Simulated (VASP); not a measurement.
# NbAs: convergence, cohesive energy

NbAs, I4_1md (no. 109), 4 atoms in the cell. RPBE; PAW potentials Nb_sv, As (PBE set). VASP 6.6.1.

Wanted: cohesive energy within 0.01 eV/atom.

Starting geometry: cell relaxed first with the same functional.

The series start from Cutoff ENCUT (eV): 380; box of the atom (Å): 12; SIGMA of the atom: 0.002; k spacing (1/Å): 0.2; SIGMA of the crystal: 0.1; PREC: Accurate; LASPH: .TRUE.. Each series keeps the choices made before it, and each single choice may use up half of a tolerance. Times cover all steps of a run.

## Cutoff ENCUT (eV)

| Cutoff ENCUT (eV) | Cohesive energy (eV/atom) | Time (s) |
|---|---|---|
| 300 | 5.128 | 101 |
| 340 | 5.126 | 145 |
| 380 | 5.126 | 246 |
| 525 (reference) | 5.124 | 424 |

## Box of the atom (Å)

| Box of the atom (Å) | Cohesive energy (eV/atom) | Time (s) |
|---|---|---|
| 8 | 5.100 | 121 |
| 10 | 5.124 | 128 |
| 12 | 5.128 | 101 |
| 15 (reference) | 5.128 | 173 |

## SIGMA of the atom

| SIGMA of the atom | Cohesive energy (eV/atom) | Time (s) |
|---|---|---|
| 0.1 | 5.123 | 99 |
| 0.05 | 5.131 | 86 |
| 0.01 | 5.124 | 127 |
| 0.002 (reference) | 5.124 | 128 |

## k spacing (1/Å)

| k spacing (1/Å) | Cohesive energy (eV/atom) | Time (s) |
|---|---|---|
| 0.4 | 5.123 | 84 |
| 0.3 | 5.124 | 97 |
| 0.2 | 5.124 | 127 |
| 0.11 (reference) | 5.124 | 335 |

## SIGMA of the crystal

| SIGMA of the crystal | Cohesive energy (eV/atom) | Time (s) |
|---|---|---|
| 0.4 | 5.123 | 84 |
| 0.2 | 5.123 | 86 |
| 0.1 | 5.123 | 84 |
| 0.05 (reference) | 5.123 | 85 |

These runs use the 5 × 5 × 7 mesh, and narrower widths need denser meshes.

## PREC

| PREC | Cohesive energy (eV/atom) | Time (s) |
|---|---|---|
| Accurate | 5.123 | 84 |
| Normal | 5.123 | 117 |

## LASPH

| LASPH | Cohesive energy (eV/atom) | Time (s) |
|---|---|---|
| .TRUE. | 5.123 | 84 |
| .FALSE. | 5.125 | 138 |

## Question

The rows run from the loosest to the tightest (no order: PREC, LASPH). For each series: choose the loosest value from which every tighter one stays within half of the tolerance; where there is no order, keep the first row unless others stay within half of the tolerance and take at least 30 % less time, and then take the fastest.

## Answer

- Cutoff ENCUT (eV): 300
- box of the atom (Å): 10
- SIGMA of the atom: 0.01
- k spacing (1/Å): 0.4
- SIGMA of the crystal: 0.4
- PREC: Accurate
- LASPH: .TRUE.

- box of the atom (Å): the chosen value ran slower here than the next tighter one.

## All choices together

| Input | Cohesive energy (eV/atom) | Time (s) |
|---|---|---|
| program defaults with spin kept, a smaller box and a coarser mesh (naive) | 5.121 | 9.9 |
| chosen settings | 5.123 | 84 |
| reference settings throughout | 5.125 | 1852 |

The tolerance is met.

## The input

INCAR.step1:
```
SYSTEM = NbAs
ALGO = All
EDIFF = 1E-6
ENCUT = 300
GGA = RP
ISEARCH = 1
ISMEAR = 0
ISPIN = 2
ISYM = 0
LASPH = .True.
LCHARG = .False.
LMAXMIX = 4
LREAL = .False.
LWAVE = .False.
MAGMOM = 5
NBANDS = 12
NELM = 300
PREC = Accurate
SIGMA = 0.01
```

INCAR.step2, as INCAR.step1 but for:
```
- MAGMOM = 5
- NBANDS = 12
+ MAGMOM = 3
+ NBANDS = 8
```

INCAR.step3:
```
SYSTEM = NbAs
ALGO = Normal
EDIFF = 1E-6
ENCUT = 300
GGA = RP
ISMEAR = 1
KPAR = 4
LASPH = .True.
LCHARG = .False.
LREAL = .False.
LWAVE = .False.
NELM = 120
PREC = Accurate
SIGMA = 0.4
```

KPOINTS.step1:
```
Automatic mesh
0
Gamma
  1 1 1
  0 0 0
```

KPOINTS.step3:
```
Automatic mesh
0
Gamma
  5 5 7
  0 0 0
```

POSCAR.step1:
```
Nb
1.0
   10.0000000000      0.0000000000      0.0000000000
    0.0000000000     10.4000000000      0.0000000000
    0.0000000000      0.0000000000     10.8000000000
Nb
1
Direct
    0.5000000000      0.5000000000      0.5000000000
```

POSCAR.step2:
```
As
1.0
   10.0000000000      0.0000000000      0.0000000000
    0.0000000000     10.4000000000      0.0000000000
    0.0000000000      0.0000000000     10.8000000000
As
1
Direct
    0.5000000000      0.5000000000      0.5000000000
```

POSCAR.step3:
```
NbAs
1.0
    6.4006300990      0.0000000000      0.0000000000
    4.4976083227      4.5540734558      0.0000000000
   -5.4491192109     -2.2770367279      2.4678470841
Nb As
2 2
Direct
    0.5000000000      0.0000000000      0.5000000000
    0.7500000000      0.7500000000      0.0000000000
    0.9181816713      0.4181816713      0.5000000000
    0.1681816713      0.1681816713      0.0000000000
```

Commands (each step's output is kept before the next begins):
```
cat potpaw_PBE.64/Nb_sv/POTCAR > POTCAR
cp INCAR.step1 INCAR
cp KPOINTS.step1 KPOINTS
cp POSCAR.step1 POSCAR
mpirun -np 4 vasp_gam > vasp.out
cat potpaw_PBE.64/As/POTCAR > POTCAR
rm WAVECAR CHG
cp INCAR.step2 INCAR
cp POSCAR.step2 POSCAR
mpirun -np 4 vasp_gam > vasp.out
cat potpaw_PBE.64/Nb_sv/POTCAR potpaw_PBE.64/As/POTCAR > POTCAR
rm WAVECAR CHG
cp INCAR.step3 INCAR
cp KPOINTS.step3 KPOINTS
cp POSCAR.step3 POSCAR
mpirun -np 4 vasp_std > vasp.out
```

The naive input happens to agree within the tolerance here, in 9.9 s.

The chosen input took VASP 6.6.1 84 s on 4 cores (Intel Xeon 6975P-C (Granite Rapids)), a shared host.

## An input that fails: atoms smeared 0.5 eV wide and run with ALGO = Normal

It runs to its end, but against the unchanged starting input it is off by 0.067 eV/atom in the cohesive energy.

Changes against the starting input:
```
(steps 1 and 2)
- SIGMA = 0.002
- ALGO = All
- ISYM = 0
- ISEARCH = 1
+ SIGMA = 0.5
+ ALGO = Normal
+ ISYM = 2
```
